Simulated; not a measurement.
**LuBi (WC type): equation of state**

One table from this session's results is given with a row withheld; the runs are named, their logs left out.

Computed with an electronic-structure code (DFT r²SCAN, scalar-relativistic, plane waves, PAW, unless a step's input says otherwise).

1 further run of the same task is left out (set aside as unsound or not needed). Runs told in other sessions of the task aren't counted.

### The structure to begin with

It takes space group P-6m2 (No. 187, hexagonal). The conventional cell has a = 4.270 Å, b = 4.270 Å, c = 3.908 Å, α = 90.00°, β = 90.00°, γ = 120.00°. Lu (site symmetry -6m2) is surrounded by 6 Bi at 3.15 Å. Bi (site symmetry -6m2) has 6 Lu at 3.15 Å in its first shell of neighbours.

As a file:

```
Lu Bi
1.0
     4.27008    0.00000    0.00000
    -2.13504    3.69800    0.00000
     0.00000    0.00000    3.90806
Lu Bi
1 1
Direct
  0.00000 0.00000 0.00000
  0.66667 0.33333 0.50000
```

This cell comes from an earlier session at r²SCAN: 30.856 Å³/atom at -0.02 GPa, on a 10×10×10 mesh.

Volume factors to run: 0.980, 1.020, 0.960, 1.040, 1.070.

The first run:

The input, input.yaml:

```yaml
crystal:
  lattice:
    - [4.2414204707, 0.0, 0.0]
    - [-2.1207102354, 3.6731778758, 0.0]
    - [0.0, 0.0, 3.8818347694]
  atoms:
    - { symbol: Lu, position: [0.0, 0.0, 0.0] }
    - { symbol: Bi, position: [0.6666666667, 0.3333333333, 0.5] }
basis:
  ecutwfc: 500
  ecutrho_ratio: 4
kpoints:
  mp_grid: { grid: [10, 10, 10] }
hamiltonian:
  xc: r2scan
scf:
  occupations: { method: gaussian, width: 0.05 }
output:
  forces: true
  stress: true
  eigenvalues: true
relax:
  f_tol: 0.01
  max_steps: 40
  cell: { stress_tol: 0.1, fix: [volume] }
```

Launch:

```sh
$ dft run input.yaml --threads 2 --pin off --max-ram 2662MiB --backend cpu --events-out ev --progress --plain --runs-dir out
```

Steps of the session up to this table: Volume × 0.980; Volume × 1.020; Volume × 0.960; Volume × 1.040; Volume × 1.070.

One of the session's tables, all rows but one given; the rest of the session is left out.

It belongs to the step «The fit». 

| volume (Å³/atom) | energy (meV/atom) | pressure (GPa) |
| --- | --- | --- |
| 29.621 | 9.13 | 2.46 |
| 30.239 | 2.17 | 1.16 |
| 30.856 | 0.00 | -0.02 |
| 31.473 | 2.16 | -1.07 |
| 32.090 | ? | ? |
| 33.016 | 23.77 | -3.30 |

**Question.** Estimate the row for volume (Å³/atom) = 32.090.

Worked estimate for «energy (meV/atom)». A straight line through the neighbours (31.473, 2.16) and (33.016, 23.77) gives 2.16 + (23.77 − 2.16) × (32.090 − 31.473) / (33.016 − 31.473) = 10.80; a parabola fitted to 3 rows on both sides gives 8.02.

As computed: energy (meV/atom): 8.21; pressure (GPa): -2.05. In «energy (meV/atom)» the line misses by +2.59 and the parabola by -0.19.

Wall times with 2 atoms in the input, where recorded: r2SCAN fixed-volume relaxation (5 runs), 47 to 64 s each; r2SCAN single point, 91 s. They ran on 2 threads of Arm Neoverse V2. This isn't a like-for-like benchmark. The hosts were shared, so the times are rough. The program was a development build.
